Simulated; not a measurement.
# AgNbO3 (cubic perovskite): zone-centre phonons and dielectric response

Perturbation theory with PBEsol on the PBEsol cell, ground state and force constants on a 6×6×6 mesh. No spin polarisation and no zero-point or thermal motion; the cell was built from a prototype and may be hypothetical.

Space group Pm-3m (No. 221), cubic; conventional cell a = 3.950 Å, 12.32 Å³ an atom. Around Ag lie 12 O at 2.79 Å; around Nb lie 6 O at 1.97 Å; around O lie 2 Nb at 1.97 Å and 4 Ag at 2.79 Å.

```
Ag Nb O
1.0
     3.94989    0.00000    0.00000
     0.00000    3.94989    0.00000
     0.00000    0.00000    3.94989
Ag Nb O
1 1 3
Direct
  0.00000 0.00000 0.00000
  0.50000 0.50000 0.50000
  0.50000 0.50000 0.00000
  0.50000 0.00000 0.50000
  0.00000 0.50000 0.50000
```

Optical modes without the longitudinal term (negative means imaginary):
```csv
ω (cm⁻¹),degeneracy,"IR intensity, summed over the level ((D/Å)²/amu)"
-184,3,235.40
56,3,0.44
101,3,0.00
499,3,115.73
```

One optical level at Γ is imaginary (184i cm⁻¹, printed negative), so this structure is unstable at this level. The program warns that the force constants, and all that is formed from them, aren't settled on this k mesh. Of the real levels 2 are infrared active, the strongest at 499 cm⁻¹.

ε∞: 7.89 in all directions. Born charges, averaged over directions: Ag +1.58, Nb +9.74, O -3.77 e.

For comparison, on the r2SCAN cell the mean ε∞ is 6.75 with r2SCAN (ground state on 6×6×6; least gap 1.80 eV), 7.71 with PBE (ground state on 6×6×6; least gap 1.45 eV).

Spin-orbit coupling is left out.

Timing: 8 timed runs behind this took 1.9 to 46 s of wall time each (median 7.5 s), on 2 threads of AMD EPYC 7R13 (Zen 3). Among them: PBE band structure (5 atoms), 1.9 s; r2SCAN single point (5 atoms), 2.6 s; PBEsol relaxation (5 atoms), 5.2 s; r2SCAN relaxation (5 atoms), 7.2 s; PBE relaxation (5 atoms), 7.8 s; PBEsol phonon run, 46 s. The times give a sense of scale, and aren't a controlled comparison. The hosts were shared, so the times are rough. The program was a development build.
